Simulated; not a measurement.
# NiTe (Imgreite): further runs on the relaxed cell

The task here is to estimate one member of a computed series from the others.

Program: an electronic-structure code. Level of theory: DFT PBE, scalar-relativistic, plane waves, PAW. These are calculated values, not measurements.

## The starting structure

The structure is hexagonal, space group P6_3/mmc (No. 194). The conventional cell has a = 4.030 Å, b = 4.030 Å, c = 5.291 Å, α = 90.00°, β = 90.00°, γ = 120.00°. Ni (site symmetry -3m) is surrounded by 2 Ni at 2.65 Å and 6 Te at 2.68 Å. Te (site symmetry -6m2) is surrounded by 6 Ni at 2.68 Å.

Structure file:

```
CELL_PARAMETERS angstrom
4.02991 0.00000 0.00000
-2.01495 3.49000 0.00000
0.00000 0.00000 5.29059
ATOMIC_POSITIONS crystal
Ni 0.00000 0.00000 0.00000
Ni 0.00000 0.00000 0.50000
Te 0.33333 0.66667 0.25000
Te 0.66667 0.33333 0.75000
```

This cell was relaxed beforehand with the same method: volume 18.60 Å³/atom, gap on the mesh none (metal).

The first run:

The input, input.yaml:

```yaml
crystal:
  lattice:
    - [4.0299085358, 0.0, 0.0]
    - [-2.0149542679, 3.490003167, 0.0]
    - [0.0, 0.0, 5.2905909098]
  atoms:
    - { symbol: Ni, position: [0.0, 0.0, 0.0] }
    - { symbol: Ni, position: [0.0, 0.0, 0.5] }
    - { symbol: Te, position: [0.3333333333, 0.6666666667, 0.25] }
    - { symbol: Te, position: [0.6666666667, 0.3333333333, 0.75] }
basis:
  ecutwfc: 420
kpoints:
  mp_grid: { grid: [12, 12, 8] }
hamiltonian:
  xc: pbesol
scf:
  occupations: { method: gaussian, width: 0.1 }
output:
  forces: true
  stress: true
  eigenvalues: true
relax:
  adjacent_minimum: "off"
  f_tol: 0.005
  max_steps: 50
  cell: { stress_tol: 0.05 }
```

Command:

```sh
$ dft run input.yaml --threads 2 --pin off --max-ram 5120MiB --backend cpu --events-out ev --progress --plain --runs-dir out
```

Among the steps run: Relaxing with PBEsol; Relaxing with LDA; The cell under PBE+D3(BJ).

One of the session's tables, all rows but one given; the rest of the session is left out.

| functional | a (Å) | b (Å) | c (Å) | volume (Å³/atom) |
| --- | --- | --- | --- | --- |
| PBE | 4.030 | 4.030 | 5.291 | 18.60 |
| PBEsol | 3.971 | 3.971 | 5.181 | 17.69 |
| LDA | 3.937 | 3.937 | 5.133 | 17.22 |
| PBE+D3(BJ) | ? | ? | ? | ? |

Q: Estimate the row for PBE+D3(BJ) from the others.

The run gave: a (Å): 3.976; b (Å): 3.976; c (Å): 5.231; volume (Å³/atom): 17.90. In the column «a (Å)» it lies between PBEsol (3.971) and PBE (4.030).

The volumes rise in the order LDA, PBEsol, PBE+D3(BJ), PBE, over 8.0 %. PBE+D3(BJ) comes nearest to the reported cell (-1.4 %), which holds thermal expansion that these runs lack. The runs treat Te without spin-orbit coupling. The final runs have no spin polarisation, so no magnetic state was tried and one may lie lower.

Wall-clock times with 4 atoms in the input, where recorded: PBE cell relaxation, 28 s; PBE+D3(BJ) cell relaxation, 29 s; LDA cell relaxation, 32 s; PBEsol cell relaxation, 38 s. They ran on 2 threads (processor not recorded). Each time covers all that its run computed. The program was a development build.
